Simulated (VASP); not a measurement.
# CdO (Pm-3m) in VASP: further runs

One crystal, CdO, is run at these levels: PBE; tasks: relaxation of cell and atoms.

Program: VASP 6.6.1. These are calculated values, not measurements. Logs are shortened: lines on timing, memory, paths and dates and some standing lists are left out, and cuts for length are marked.

## (1) The crystal as given

It takes space group Pm-3m (No. 221, cubic). The conventional cell has a = 2.608 Å, b = 2.608 Å, c = 2.608 Å, α = 90.00°, β = 90.00°, γ = 90.00°. Cd (site symmetry m-3m) is surrounded by 8 O at 2.26 Å. O (site symmetry m-3m) is surrounded by 8 Cd at 2.26 Å.

The cell was built by a generator and needn't be a form met in nature.

## (2) Relaxation of cell and atoms, PBE, target pressure 112.5 GPa, at which the enthalpy is minimised

Contents of INCAR:

```
PREC = Accurate
ENCUT = 520
EDIFF = 1E-7
ISMEAR = 0
SIGMA = 0.1
LREAL = False
LASPH = True
NELM = 60
ALGO = Fast
ISIF = 3
LWAVE = False
LCHARG = False
GGA = PE
IBRION = 2
NSW = 80
EDIFFG = -0.002
PSTRESS = 1125.0
```

Contents of KPOINTS:

```
Automatic mesh
0
Gamma
  20 20 20
```

Contents of POSCAR:

```
CdO                                     
1.0
    2.6078815568      0.0000000000      0.0000000000
   -0.0000000000      2.6078815568      0.0000000000
    0.0000000000      0.0000000000      2.6078815568
  Cd              O             
     1     1
Direct
     0.0000000000000000    0.0000000000000000    0.0000000000000000
     0.5000000000000000    0.5000000000000000    0.5000000000000000
```

Potentials or basis: VASP PAW PBE potentials, release 64 (Cd, O).

The run is started by

```
cat potpaw_PBE.64/Cd/POTCAR potpaw_PBE.64/O/POTCAR > POTCAR
mpirun -np 1 vasp_std > vasp.out
```

OUTCAR:

```text
PREC = Accurate
   ENCUT = 520
   EDIFF = 1E-7
   ISMEAR = 0
   LREAL = False
   LASPH = True
   NELM = 60
   ISIF = 3
   GGA = PE
   IBRION = 2
   NSW = 80
   EDIFFG = -0.002
   PSTRESS = 1125.0

 ion  position               nearest neighbor table
   1  0.000  0.000  0.000-   2 2.26   2 2.26   2 2.26   2 2.26   2 2.26   2 2.26   2 2.26   2 2.26

   2  0.500  0.500  0.500-   1 2.26   1 2.26   1 2.26   1 2.26   1 2.26   1 2.26   1 2.26   1 2.26

  LATTYP: Found a simple cubic cell.
 ALAT       =     2.6078815568

  Lattice vectors:

 A1 = (   2.6078815568,   0.0000000000,   0.0000000000)
 A2 = (   0.0000000000,   2.6078815568,   0.0000000000)
 A3 = (   0.0000000000,   0.0000000000,   2.6078815568)

Analysis of symmetry for initial positions (statically):
=====================================================================
 Subroutine PRICEL returns:
 Original cell was already a primitive cell.

 Routine SETGRP: Setting up the symmetry group for a
 simple cubic supercell.

 Subroutine GETGRP returns: Found 48 space group operations
 (whereof 48 operations were pure point group operations)
 out of a pool of 48 trial point group operations.

The static configuration has the point symmetry O_h .

Analysis of symmetry for dynamics (positions and initial velocities):
=====================================================================
 Subroutine PRICEL returns:
 Original cell was already a primitive cell.

 Routine SETGRP: Setting up the symmetry group for a
 simple cubic supercell.

 Subroutine GETGRP returns: Found 48 space group operations
 (whereof 48 operations were pure point group operations)
 out of a pool of 48 trial point group operations.

The dynamic configuration has the point symmetry O_h .

 Subroutine INISYM returns: Found 48 space group operations
 (whereof 48 operations are pure point group operations),
 and found     1 'primitive' translations

----------------------------------------------------------------------------------------

                                     Primitive cell

  volume of cell :      17.7363

  direct lattice vectors                    reciprocal lattice vectors
     2.607881557  0.000000000  0.000000000     0.383452997  0.000000000  0.000000000
     0.000000000  2.607881557  0.000000000     0.000000000  0.383452997  0.000000000
     0.000000000  0.000000000  2.607881557     0.000000000  0.000000000  0.383452997

  length of vectors
     2.607881557  2.607881557  2.607881557     0.383452997  0.383452997  0.383452997

  position of ions in fractional coordinates (direct lattice)
     0.000000000  0.000000000  0.000000000
     0.500000000  0.500000000  0.500000000

  ion indices of the primitive-cell ions
   primitive index   ion index
                 1           1
                 2           2

----------------------------------------------------------------------------------------

 KPOINTS: Automatic mesh

Automatic generation of k-mesh.
 Grid dimensions read from file:
 generate k-points for:   20   20   20

 Generating k-lattice:

  Cartesian coordinates                     Fractional coordinates (reciprocal lattice)
     0.019172650  0.000000000  0.000000000     0.050000000  0.000000000  0.000000000
     0.000000000  0.019172650  0.000000000     0.000000000  0.050000000  0.000000000
     0.000000000  0.000000000  0.019172650     0.000000000  0.000000000  0.050000000

  Length of vectors
     0.019172650  0.019172650  0.019172650

  Shift w.r.t. Gamma in fractional coordinates (k-lattice)
     0.000000000  0.000000000  0.000000000

 Subroutine IBZKPT returns following result:
 ===========================================

 Found    286 irreducible k-points:

 Following reciprocal coordinates:
            Coordinates               Weight
  0.000000  0.000000  0.000000      1.000000
  0.050000  0.000000  0.000000      6.000000
  0.100000  0.000000  0.000000      6.000000
  0.150000  0.000000  0.000000      6.000000
  0.200000  0.000000  0.000000      6.000000
  0.250000  0.000000  0.000000      6.000000
[... 16 lines left out ...]
  0.150000  0.100000  0.000000     24.000000
  0.200000  0.100000  0.000000     24.000000
 [... further k-points ...]
   k-points           NKPTS =    286   k-points in BZ     NKDIM =    286   number of bands    NBANDS=     13
   number of dos      NEDOS =    301   number of ions     NIONS =      2
   total plane-waves  NPLWV =   8000
   dimension x,y,z NGX =    20 NGY =   20 NGZ =   20
   dimension x,y,z NGXF=    40 NGYF=   40 NGZF=   40
   ions per type =               1   1
   NGX,Y,Z   is equivalent  to a cutoff of  12.75, 12.75, 12.75 a.u.
   NGXF,Y,Z  is equivalent  to a cutoff of  25.50, 25.50, 25.50 a.u.
 SYSTEM =  unknown system
   PREC   = accura    normal or accurate (medium, high low for compatibility)
   ISTART =      0    job   : 0-new  1-cont  2-samecut
   ICHARG =      2    charge: 1-file 2-atom 10-const
   ISPIN  =      1    spin polarized calculation?
   LNONCOLLINEAR =      F non collinear calculations
   LSORBIT =      F    spin-orbit coupling
   LASPH  =      T    aspherical Exc in radial PAW
   ENCUT  =  520.0 eV  38.22 Ry    6.18 a.u.   4.85  4.85  4.85*2*pi/ulx,y,z
   NELM   =     60;   NELMIN=  2; NELMDL= -5     # of ELM steps
   EDIFF  = 0.1E-06   stopping-criterion for ELM
   LREAL  =      F    real-space projection
   EDIFFG = -.2E-02   stopping-criterion for IOM
   NSW    =     80    number of steps for IOM
   IBRION =      2    ionic relax: 0-MD 1-quasi-New 2-CG
   NFREE  =      1    steps in history (QN), initial steepest desc. (CG)
   ISIF   =      3    stress and relaxation
   ISYM   =      2    0-nonsym 1-usesym 2-fastsym
   POTIM  = 0.5000    time-step for ionic-motion
   TEBEG  =    0.0;   TEEND  =   0.0 temperature during run
   PSTRESS= 1125.0 pullay stress
   NELECT =      18.0000    total number of electrons
   NUPDOWN=      -1.0000    fix difference up-down
   EMIN   =  10.00;   EMAX   =-10.00  energy-range for DOS
   EFERMI =   0.00;   METHOD = LEGACY
   ISMEAR =     0;   SIGMA  =   0.10  broadening in eV -4-tet -1-fermi 0-gaus
   EFERMI_NEDOS =   21; number of points for ismear=-14 and -15
   IALGO  =     68    algorithm
   IMIX   =      4    mixing-type and parameters
     AMIX     =   0.40;   BMIX     =  1.00
     AMIX_MAG =   1.60;   BMIX_MAG =  1.00
  volume/ion in A,a.u.               =       8.87        59.85
  Fermi-wavevector in a.u.,A,eV,Ry     =   1.645171  3.108923 36.825376  2.706589
  Thomas-Fermi vector in A             =   2.735013
   LORBIT       =      0    0 simple, 1 ext, 2 COOP (PROOUT), +10 PAW based schemes
   GGA     = PE    functional components
   LHFCALC =     F    Hartree Fock is set to
   AEXX    =    0.0000 exact exchange contribution
   IVDW    =     0    specifies the selected vdW correction
   LEPSILON=     F    determine dielectric tensor
   LRPA    =     F    only Hartree local field effects (RPA)
 conjugate gradient relaxation of ions
 non-spin polarized calculation
 RMM-DIIS sequential band-by-band and
 Gauss-broadening in eV      SIGMA  =   0.10
  energy-cutoff  :      520.00
  volume of cell :       17.74
 maximum number of plane-waves:       500
 NGX is ok and might be reduce to    20
   NGX =  9   NGY =  9   NGZ =  9

--------------------------------------- Ionic step        1  -------------------------------------------

 number of electron      18.0000013 magnetization

 Free energy of the ion-electron system (eV)
  ---------------------------------------------------
  ext. energy  EPLUGINS =         0.00000000
  ---------------------------------------------------
  free energy    TOTEN  =        -5.03038854 eV

  energy without entropy =       -5.03034299  energy(sigma->0) =       -5.03036576

------------------------ aborting loop because EDIFF is reached ----------------------------------------

  FORCE on cell =-STRESS in cart. coord.  units (eV):
  Direction    XX          YY          ZZ          XY          YZ          ZX
  --------------------------------------------------------------------------------------
  -------------------------------------------------------------------------------------
  Total       12.4618966     12.4618966     12.4618966      0.0000000      0.0000000      0.0000000
  in kB     1125.7219556   1125.7219556   1125.7219556      0.0000000      0.0000000      0.0000000
  external PRESSURE =       0.7219556 kB  Pullay stress =    1125.0000000 kB
[... 61 lines left out ...]
  enthalpy is  TOTEN    =         7.4235219502 eV   P V=       12.4611084643

--------------------------------------- Ionic step        3  -------------------------------------------

 number of electron      18.0000013 magnetization

 Free energy of the ion-electron system (eV)
  ---------------------------------------------------
  ext. energy  EPLUGINS =         0.00000000
  ---------------------------------------------------
  free energy    TOTEN  =        -5.03200067 eV

  energy without entropy =       -5.03195506  energy(sigma->0) =       -5.03197787

 E-fermi :   6.3322     XC(G=0): -14.1466

 val. band max:        6.2122623768   @ k =   0.0000   0.0000   0.0000
 cond. band min:       6.5349850573   @ k =   0.0500   0.0000   0.0000
 fundamental gap:      0.3227226805
 Fermi energy:         6.3322452758

 k-point     1 :       0.0000    0.0000    0.0000
  band No.  band energies     occupation
      1     -14.0026      2.00000
      2      -3.7344      2.00000
      3      -3.7344      2.00000
      4      -0.5824      2.00000
      5      -0.5824      2.00000
      6      -0.5824      2.00000
      7       4.0564      2.00000
      8       4.0564      2.00000
      9       4.0564      2.00000
     10       6.2123      1.91027
     11      22.5436      0.00000
     12      22.5436      0.00000
     13      26.9085      0.00000
[... 353 lines left out ...]
 k-point    24 :       0.2000    0.1000    0.0000
  band No.  band energies     occupation
      1     -13.4026      2.00000
      2      -3.5583      2.00000
      3      -3.3569      2.00000
      4      -1.4561      2.00000
      5      -1.2575      2.00000
      6      -0.6706      2.00000
      7       1.9620      2.00000
      8       4.1779      2.00000
      9       5.0080      2.00000
     10       9.3205      0.00000
     11      20.3314      0.00000
     12      21.8876      0.00000
     13      24.9423      0.00000

 [... further k-points ...]

------------------------ aborting loop because EDIFF is reached ----------------------------------------

  FORCE on cell =-STRESS in cart. coord.  units (eV):
  Direction    XX          YY          ZZ          XY          YZ          ZX
  --------------------------------------------------------------------------------------
  -------------------------------------------------------------------------------------
  Total       12.4568404     12.4568404     12.4568404      0.0000000      0.0000000     -0.0000000
  in kB     1125.1196026   1125.1196026   1125.1196026      0.0000000      0.0000000     -0.0000000
  external PRESSURE =       0.1196026 kB  Pullay stress =    1125.0000000 kB
[... 17 lines left out ...]
  FREE ENERGIE OF THE ION-ELECTRON SYSTEM (eV)
  ---------------------------------------------------
  free  energy   TOTEN  =        -5.0320006707 eV

  energy  without entropy=       -5.0319550637  energy(sigma->0) =       -5.03197787

  enthalpy is  TOTEN    =         7.4235155252 eV   P V=       12.4555161960

 reached required accuracy - stopping structural energy minimisation
```

Run time: 96 s. Hardware: 1 thread of Intel Xeon Platinum 8259CL at 2.50GHz (Skylake/Cascade Lake), shared host; peak memory 0.18 GiB.

Results:

| Item | Value |
| --- | --- |
| Free energy | -5.0320 eV |
| Relaxed volume | 8.87 Å³/atom |
| Relaxed cell | a = 2.608 Å, b = 2.608 Å, c = 2.608 Å, α = 90.00°, β = 90.00°, γ = 90.00° |
| Space group after relaxing (to 0.05 Å) | Pm-3m (No. 221) |
| Energy change on relaxing (the enthalpy is what falls) | -0.8 meV/atom |
| Ionic steps | 3 |
| Pressure after relaxing | 112.5 GPa |
| Band gap on the k mesh | none (metal or under the smearing width) |

Step by step:
```csv
step,energy change (eV),largest force (eV/Å),pressure (GPa),volume (Å³)
1,0.0000,0.0000,112.57,17.74
2,-0.0072,0.0000,112.25,17.75
3,-0.0016,0.0000,112.51,17.74
```

Final structure:
```
CELL_PARAMETERS angstrom
2.60799 0.00000 0.00000
0.00000 2.60799 0.00000
0.00000 0.00000 2.60799
ATOMIC_POSITIONS crystal
Cd 0.00000 0.00000 0.00000
O 0.50000 0.50000 0.50000
```

Caveat: the cell is relaxed towards a set pressure, so the enthalpy falls and the energy may rise.

[end of part 1 of 2]
